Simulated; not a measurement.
# Rb2S: the cost of one run

Computed with an electronic-structure code (DFT r2SCAN, scalar-relativistic, plane waves, PAW, unless a step's input says otherwise).

1 further run of the same task is left out (it didn't finish).

### Step 1. The system as given

The structure is cubic, space group Fm-3m (No. 225). The conventional cell has a = 7.372 Å, b = 7.372 Å, c = 7.372 Å, α = 90.00°, β = 90.00°, γ = 90.00°. S (site symmetry m-3m) has 8 Rb at 3.19 Å as nearest neighbours. Around Rb (site symmetry -43m) lie 4 S at 3.19 Å.

Coordinates:

```cif
data_structure
_symmetry_space_group_name_H-M 'Fm-3m'
_symmetry_Int_Tables_number 225
_cell_length_a 7.3716
_cell_length_b 7.3716
_cell_length_c 7.3716
_cell_angle_alpha 90.000
_cell_angle_beta 90.000
_cell_angle_gamma 90.000
_cell_volume 400.58
loop_
_atom_site_label
_atom_site_type_symbol
_atom_site_symmetry_multiplicity
_atom_site_Wyckoff_symbol
_atom_site_fract_x
_atom_site_fract_y
_atom_site_fract_z
_atom_site_occupancy
S1 S 4 a 0.00000 0.00000 0.00000 1
Rb1 Rb 8 c 0.25000 0.75000 0.75000 1
```

The cell was made up by rule, so the compound may not exist in this form.

The cell is the ideal cubic antifluorite prototype; whether it is the stable structure of this composition wasn't checked.

### Step 2. Coarse point 1 of the search for the rest volume

Input file input.yaml:

```yaml
crystal:
  lattice:
    - [0.0, 3.6858041185, 3.6858041185]
    - [3.6858041185, 0.0, 3.6858041185]
    - [3.6858041185, 3.6858041185, 0.0]
  atoms:
    - { symbol: S, position: [0.0, 0.0, 0.0] }
    - { symbol: Rb, position: [0.25, 0.25, 0.25] }
    - { symbol: Rb, position: [0.75, 0.75, 0.75] }
basis:
  ecutwfc: 500
kpoints:
  mp_grid: { grid: [4, 4, 4] }
hamiltonian:
  xc: r2scan
scf:
  occupations: { method: gaussian, width: 0.05 }
output:
  forces: true
  stress: true
  eigenvalues: true
```

Command:

```
dft run input.yaml --threads 1 --pin off --max-ram 2560MiB --backend cpu --events-out ev --progress --plain --runs-dir out
```

**Question.** How long does this run take on 1 thread of Intel Xeon Platinum 8259CL at 2.50GHz (Skylake/Cascade Lake), shared host, and how much memory does it need?

About 4.7 s, with a peak of 0.71 GiB.
